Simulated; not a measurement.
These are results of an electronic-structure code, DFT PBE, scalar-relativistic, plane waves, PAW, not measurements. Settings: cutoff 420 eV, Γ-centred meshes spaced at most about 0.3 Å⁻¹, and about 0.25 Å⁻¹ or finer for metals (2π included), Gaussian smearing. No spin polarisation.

Temperature and zero-point effects are left out.

Two relaxed structures of As2Se:

A.

```
CELL_PARAMETERS angstrom
3.45519 -1.88799 0.00000
3.45519 1.88799 0.00000
-0.90142 0.00000 5.08072
ATOMIC_POSITIONS crystal
As 0.63772 0.63772 0.86159
As 0.36228 0.36228 0.13842
Se 0.00000 0.00000 0.50000
```

B.

```
CELL_PARAMETERS angstrom
3.75507 0.00000 0.00000
0.00000 9.82147 0.00000
0.00000 0.00000 4.92052
ATOMIC_POSITIONS crystal
As 0.50000 0.31476 0.88397
As 0.50000 0.68524 0.88397
As 0.00000 0.81476 0.11603
As 0.00000 0.18524 0.11603
Se 0.50000 0.50000 0.20987
Se 0.00000 0.00000 0.79013
```

Question: Which form is favoured at zero pressure, and by what margin per atom?

Answer: B is lower, by 100 meV/atom. A has space group C2/m (No. 12), 22.1 Å³/atom and no gap on its mesh; B has space group Pmmn (No. 59), 30.2 Å³/atom and no gap. Counting Se atoms around As (those within 1.25 times the shortest such distance or 1.15 times the sum of covalent radii, 1.27 where that leaves under three; a plus sign parts nearer from farther groups), A has As 2+1 and B has As 1. A holds As–As nets (shortest 2.57 Å); B holds As–As chains (shortest 2.54 Å). In A, around As lie 3 As at 2.57–2.69 Å, 2 Se at 2.71 Å and 1 Se at 3.37 Å; around Se lie 4 As at 2.71 Å. In B, As has 1 Se at 2.43 Å and 2 As at 2.54 Å; Se has 2 As at 2.43 Å. Both come from invented guesses. The lowest form computed isn't among them: it has space group P-3m1 (No. 164), 24.1 Å³/atom and lies 37 meV/atom below the best shown.

Weakly bound directions are ill-defined at this level, which has no dispersion term (Pmmn), and this can change margins and order among such cells. Cells relaxed within their symmetry can be saddle points. Some candidate types were left out of the draw beforehand, so a known form may be missing.
